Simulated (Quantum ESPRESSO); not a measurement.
# KF (Carobbiite): modes at Γ and the response to a field, part 3 of 5

Which modes does KF (Carobbiite) have at the zone centre?

Quantum ESPRESSO 7.5; DFT PBE, scalar-relativistic, plane waves, GBRV ultrasoft pseudopotentials.

So far. Step 5 (Linear response at Γ): The acoustic modes at Γ come out as far as 1.9 cm⁻¹ from zero, where they should vanish, a small numerical error; the Born charges miss their sum rule by 0.0022 e, which is good. Step 6 (Modes with the sum rule): The rule moves no optical mode by more than 0.1 cm⁻¹.

### 7. Check by a frozen phonon

The atoms are moved along one mode, by 0.015 Å at most in any Cartesian component, and the restoring forces give its frequency without the response code: a check of the response kernel of this functional.

Input file frozen.in:

```
 &control
    calculation='scf',
    prefix='x',
    outdir='./tmp',
    pseudo_dir='./pseudo',
    tprnfor=.true.,
 /
 &system
    ibrav=0,
    nat=2,
    ntyp=2,
    ecutwfc=55.0,
    ecutrho=440.0,
    occupations='fixed',
    nbnd=10,
 /
 &electrons
    conv_thr=1.0d-11,
    mixing_beta=0.7,
    electron_maxstep=100,
 /
ATOMIC_SPECIES
 K      39.0983  K.upf
 F      18.9984  F.upf
CELL_PARAMETERS angstrom
    -2.706306287    0.000000000    2.706306287
     0.000000000    2.706306287    2.706306287
    -2.706306287    2.706306287    0.000000000
ATOMIC_POSITIONS crystal
 K     -0.001346661  -0.001346661   0.001346661
 F      0.502771305   0.502771305   0.497228695
K_POINTS automatic
 8 8 8 0 0 0
```

Launch:

```bash
$ OMP_NUM_THREADS=1 mpirun -n 4 pw.x -nk 4 -in frozen.in > frozen.out
```

What it wrote:

```text
[banners, grids, parts of the stress and lines that vanish by symmetry left out]
[banner, memory and clock lines left out]
Program PWSCF v.7.5

     Message from routine setup:
     using ibrav=0 with symmetry is DISCOURAGED, use correct ibrav instead

     G-vector sticks info

     bravais-lattice index     =            0
     lattice parameter (alat)  =       7.2325  a.u.
     unit-cell volume          =     267.5207 (a.u.)^3
     number of atoms/cell      =            2
     number of atomic types    =            2
     number of electrons       =        16.00
     number of Kohn-Sham states=           10
     kinetic-energy cutoff     =      55.0000  Ry
     charge density cutoff     =     440.0000  Ry
     scf convergence threshold =      1.0E-11
     mixing beta               =       0.7000
     number of iterations used =            8  plain     mixing
     Exchange-correlation=  SLA  PW   PBX  PBC
                           (   1   4   3   4   0   0   0)

     celldm(1)=   7.232539  celldm(2)=   0.000000  celldm(3)=   0.000000
     celldm(4)=   0.000000  celldm(5)=   0.000000  celldm(6)=   0.000000

     crystal axes: (cart. coord. in units of alat)
               a(1) = (  -0.707107   0.000000   0.707107 )
               a(2) = (   0.000000   0.707107   0.707107 )
               a(3) = (  -0.707107   0.707107   0.000000 )

     reciprocal axes: (cart. coord. in units 2 pi/alat)
               b(1) = ( -0.707107 -0.707107  0.707107 )
               b(2) = (  0.707107  0.707107  0.707107 )
               b(3) = ( -0.707107  0.707107 -0.707107 )

     PseudoPot. # 1 for K  read from file:
     ./pseudo/K.upf
     Pseudo is Ultrasoft + core correction, Zval =  9.0
     Using radial grid of  841 points,  6 beta functions with:
                l(1) =   0
                l(2) =   0
                l(3) =   1
                l(4) =   1
                l(5) =   2
                l(6) =   2
     Q(r) pseudized with  6 coefficients,  rinner =    1.500   1.500   1.500
                                                       1.500   1.500

     PseudoPot. # 2 for F  read from file:
     ./pseudo/F.upf
     Pseudo is Ultrasoft, Zval =  7.0
     Using radial grid of  799 points,  4 beta functions with:
                l(1) =   0
                l(2) =   0
                l(3) =   1
                l(4) =   1
     Q(r) pseudized with  8 coefficients,  rinner =    0.950   0.950   0.950

     atomic species   valence    mass     pseudopotential
     K                 9.00    39.09830     K ( 1.00)
     F                 7.00    18.99840     F ( 1.00)

      8 Sym. Ops. (no inversion) found

   Cartesian axes

     site n.     atom                  positions (alat units)
         1        K      tau(   1) = (  -0.0000000   0.0000000  -0.0019045  )
         2        F      tau(   2) = (  -0.7071068   0.7071068   0.7110260  )

     number of k points=    59
                       cart. coord. in units 2pi/alat
        k(    1) = (   0.0000000   0.0000000   0.0000000), wk =   0.0039062
        k(    2) = (  -0.0883883   0.0883883  -0.0883883), wk =   0.0312500
        k(    3) = (  -0.1767767   0.1767767  -0.1767767), wk =   0.0312500
        [... further k-points left out ...]

     Dense  grid:    41655 G-vectors     FFT dimensions: (  50,  50,  50)

     Smooth grid:    14649 G-vectors     FFT dimensions: (  36,  36,  36)

     Initial potential from superposition of free atoms

     starting charge      15.4966, renormalised to      16.0000
     Starting wfcs are   12 randomized atomic wfcs

     per-process dynamical memory:    36.0 Mb

     Self-consistent Calculation

     iteration #  1     ecut=    55.00 Ry     beta= 0.70
     Davidson diagonalization with overlap
     ethr =  1.00E-02,  avg # of iterations =  6.5

     total energy              =    -105.74541595 Ry
     estimated scf accuracy    <       0.16264924 Ry

     iteration #  2     ecut=    55.00 Ry     beta= 0.70
     Davidson diagonalization with overlap
     ethr =  1.02E-03,  avg # of iterations =  4.2

     total energy              =    -105.80110814 Ry
     estimated scf accuracy    <       0.26418534 Ry

     iteration #  3     ecut=    55.00 Ry     beta= 0.70
     Davidson diagonalization with overlap
     ethr =  1.02E-03,  avg # of iterations =  2.1

     total energy              =    -105.84482325 Ry
     estimated scf accuracy    <       0.00341948 Ry

     iteration #  4     ecut=    55.00 Ry     beta= 0.70
     Davidson diagonalization with overlap
     ethr =  2.14E-05,  avg # of iterations =  8.8

     total energy              =    -105.84867318 Ry
     estimated scf accuracy    <       0.00144793 Ry

     iteration #  5     ecut=    55.00 Ry     beta= 0.70
     Davidson diagonalization with overlap
     ethr =  9.05E-06,  avg # of iterations =  3.2

     total energy              =    -105.84908420 Ry
     estimated scf accuracy    <       0.00003306 Ry

     iteration #  6     ecut=    55.00 Ry     beta= 0.70
     Davidson diagonalization with overlap
     ethr =  2.07E-07,  avg # of iterations =  5.2

     total energy              =    -105.84910006 Ry
     estimated scf accuracy    <       0.00002001 Ry

     iteration #  7     ecut=    55.00 Ry     beta= 0.70
     Davidson diagonalization with overlap
     ethr =  1.25E-07,  avg # of iterations =  2.1

     total energy              =    -105.84910310 Ry
     estimated scf accuracy    <       0.00000059 Ry

     iteration #  8     ecut=    55.00 Ry     beta= 0.70
     Davidson diagonalization with overlap
     ethr =  3.68E-09,  avg # of iterations =  4.7

     total energy              =    -105.84910373 Ry
     estimated scf accuracy    <       0.00000064 Ry

     iteration #  9     ecut=    55.00 Ry     beta= 0.70
     Davidson diagonalization with overlap
     ethr =  3.68E-09,  avg # of iterations =  2.0

     total energy              =    -105.84910383 Ry
     estimated scf accuracy    <       0.00000002 Ry

     iteration # 10     ecut=    55.00 Ry     beta= 0.70
     Davidson diagonalization with overlap
     ethr =  1.02E-10,  avg # of iterations =  4.5

     total energy              =    -105.84910384 Ry
     estimated scf accuracy    <          3.4E-10 Ry

     iteration # 11     ecut=    55.00 Ry     beta= 0.70
     Davidson diagonalization with overlap
     ethr =  2.13E-12,  avg # of iterations =  4.5

     total energy              =    -105.84910384 Ry
     estimated scf accuracy    <          1.7E-10 Ry

     iteration # 12     ecut=    55.00 Ry     beta= 0.70
     Davidson diagonalization with overlap
     ethr =  1.08E-12,  avg # of iterations =  2.1

     End of self-consistent calculation

          k = 0.0000 0.0000 0.0000 (  1837 PWs)   bands (ev):

   -24.9914 -17.3845  -8.2653  -8.2652  -8.2652   1.2479   1.2479   1.2481
     7.2268  11.8234

          k =-0.0884 0.0884-0.0884 (  1862 PWs)   bands (ev):

   -24.9800 -17.3946  -8.3029  -8.2704  -8.2704   1.1158   1.2000   1.2002
     7.6451  11.5787

     [... levels at further k-points left out ...]

     highest occupied, lowest unoccupied level (ev):     1.2481    7.2268

!    total energy              =    -105.84910384 Ry
     estimated scf accuracy    <          5.6E-13 Ry

     The total energy is the sum of the following terms:
     one-electron contribution =     -45.36374058 Ry
     hartree contribution      =      29.75727669 Ry
     xc contribution           =     -18.54777977 Ry
     ewald contribution        =     -71.69486019 Ry

     convergence has been achieved in  12 iterations

     Forces acting on atoms (cartesian axes, Ry/au):

     atom    1 type  1   force =     0.00000000    0.00000000    0.00113530
     atom    2 type  2   force =    -0.00000000   -0.00000000   -0.00113530

     Total force =     0.001606     Total SCF correction =     0.000000

     XML data file, charge density, pseudopotentials, collected wavefunctions
```

The job ended after 7.9 s (4 MPI ranks of Arm Neoverse V2, shared host).

Read from the output:

| Quantity | Value |
| --- | --- |
| frequency from the forces | 166.9 cm⁻¹ |
| frequency from linear response | 166.7 cm⁻¹ |

The forces give 166.9 cm⁻¹ against 166.7 cm⁻¹ from linear response after the sum rule.

### 8. The LO-TO splitting (1 0 0)

A longitudinal polar mode sets up a macroscopic field that stiffens it; the term hangs on the direction from which q goes to zero.

Input file dynmat.in:

```
 &input
    fildyn='g.dyn',
    asr='simple',
    fileig='dynmat.eig',
    q(1)=1.0,
    q(2)=0.0,
    q(3)=0.0,
 /
```

Launch:

```bash
$ dynmat.x -in dynmat.in > dynmat.out
```

What it wrote:

```text
[banner, memory and clock lines left out]
Program DYNMAT v.7.5

     Reading Dynamical Matrix from file g.dyn
     ...Force constants read
     ...epsilon and Z* read

     Polarizability (A^3 units)
     multiply by 0.758391 for Clausius-Mossotti correction
         3.015031   -0.000000    0.000000
         0.000000    3.015031   -0.000000
         0.000000   -0.000000    3.015031

     IR activities are in (D/A)^2/amu units

# mode   [cm-1]    [THz]      IR
    1     -0.00   -0.0000    0.0000
    2      0.00    0.0000    0.0000
    3      0.00    0.0000    0.0000
    4    166.66    4.9965    2.3120
    5    166.66    4.9965    2.3120
    6    302.29    9.0624    2.3120
```

Elapsed: 0.45 s, on 1 thread.

Numbers from this step:

* highest mode moved by the LO-TO term: 302.3 cm⁻¹

Zone-centre frequencies as printed; negative means imaginary. Modes:

```
mode  frequency (cm⁻¹)
   1                 0
   2                 0
   3                 0
   4             166.7
   5             166.7
   6             302.3
```

The field moves one mode, from 167 to 302 cm⁻¹; the others stay.

### 9. Ground state, volume × 0.94

Bonds stiffen under compression, so frequencies follow the volume; the atoms are not relaxed anew.

Input file scf.in:

```
 &control
    calculation='scf',
    prefix='x',
    outdir='./tmp',
    pseudo_dir='./pseudo',
    tprnfor=.true.,
    tstress=.true.,
 /
 &system
    ibrav=0,
    nat=2,
    ntyp=2,
    ecutwfc=55.0,
    ecutrho=440.0,
    occupations='fixed',
    nbnd=10,
 /
 &electrons
    conv_thr=1.0d-12,
    mixing_beta=0.7,
    electron_maxstep=100,
 /
ATOMIC_SPECIES
 K      39.0983  K.upf
 F      18.9984  F.upf
CELL_PARAMETERS angstrom
    -2.651060045    0.000000000    2.651060045
     0.000000000    2.651060045    2.651060045
    -2.651060045    2.651060045    0.000000000
ATOMIC_POSITIONS crystal
 K      0.000000000   0.000000000   0.000000000
 F      0.500000000   0.500000000   0.500000000
K_POINTS automatic
 8 8 8 0 0 0
```

Launch:

```bash
$ OMP_NUM_THREADS=1 mpirun -n 4 pw.x -nk 4 -in scf.in > scf.out
```

What it wrote:

```text
[banners, grids, parts of the stress and lines that vanish by symmetry left out]
[banner, memory and clock lines left out]
Program PWSCF v.7.5

[...]
kinetic-energy cutoff     =      55.0000  Ry
     charge density cutoff     =     440.0000  Ry
     scf convergence threshold =      1.0E-12
[...]
Exchange-correlation=  SLA  PW   PBX  PBC
                           (   1   4   3   4   0   0   0)
[...]
48 Sym. Ops., with inversion, found
[...]
number of k points=    29
[...]
End of self-consistent calculation
[...]
highest occupied, lowest unoccupied level (ev):     1.6764    7.9773
!    total energy              =    -105.84789885 Ry
[...]
convergence has been achieved in  16 iterations
[...]
atom    1 type  1   force =    -0.00000000   -0.00000000   -0.00000000
     atom    2 type  2   force =     0.00000000    0.00000000    0.00000000
     Total force =     0.000000     Total SCF correction =     0.000000
[...]
total   stress  (Ry/bohr**3)                   (kbar)     P=       22.04
[...]
XML data file, charge density, pseudopotentials, collected wavefunctions
```

Wall time 6.7 s (4 MPI ranks).

Read from the output:

```
volume per atom   : 18.63 Å³
pressure          : 2.204 GPa
gap on the k-mesh : 6.301 eV
```

[end of part 3 of 5]

[Host names and launcher messages were left out of these logs when they were recorded.]

[Logs are printed without paths, hosts, clocks, repeated set-up lines and the standing remarks that a program may print on its own settings, such as how far it seeks lower states.]

[Hosts, paths, dates, database ids (printed as entryN), source tags and the programs' standing remarks are cut or masked in the printed files.]
